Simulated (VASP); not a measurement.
## MgSe (strained zincblende): one PBE single-point calculation in two programs

```yaml
crystal:
  lattice:
    - [0.00000, 3.09248, 2.79521]
    - [3.09248, 0.00000, 2.79521]
    - [3.09248, 3.09248, 0.00000]
  atoms:
    - { symbol: Mg, position: [0.00000, 0.00000, 0.00000] }
    - { symbol: Se, position: [0.25000, 0.25000, 0.25000] }
```

The two codes use different PAW datasets and cutoffs. VASP's cell holds 8 valence electrons and the unnamed code's 26. The unnamed code's stress includes a Pulay correction; VASP's doesn't.

Cutoffs: 520 eV in VASP, 420 eV in the unnamed code. k meshes: 8×8×8 and 8×8×8.

|  | VASP | unnamed code |
| --- | --- | --- |
| gap between bands v and c | 2.37 eV | 2.38 eV |
| least direct gap | 2.37 eV | 2.38 eV |
| pressure | 0.1 GPa | 0.1 GPa |

Band v is the last that the valence electrons fill when counted band by band, and c is the next. Levels in eV from the top of v, the unnamed code:

| point | v−1 | v | c | c+1 |
| --- | --- | --- | --- | --- |
| Γ | -0.22 | 0.00 | 2.38 | 6.96 |
| X | -1.53 | -1.53 | 3.21 | 4.22 |
| K | -2.00 | -0.86 | 4.32 | 6.38 |
| L | -0.74 | -0.29 | 3.92 | 6.35 |
| W | -1.89 | -1.51 | 4.85 | 6.46 |

VASP:

```json
{"point": "Γ", "v−1": "-0.22", "v": "0.00", "c": "2.37", "c+1": "6.94"}
{"point": "X", "v−1": "-1.53", "v": "-1.53", "c": "3.20", "c+1": "4.21"}
{"point": "K", "v−1": "-2.00", "v": "-0.86", "c": "4.32", "c+1": "6.37"}
{"point": "L", "v−1": "-0.74", "v": "-0.29", "c": "3.91", "c+1": "6.33"}
{"point": "W", "v−1": "-1.90", "v": "-1.51", "c": "4.84", "c+1": "6.45"}
```

The PBE single point behind this (2 atoms in its input) took 21 s (wall time) on one MPI rank of Intel Xeon Platinum 8488C. Command: `mpirun -np 1 vasp_std`. The host was shared, so the time is rough.
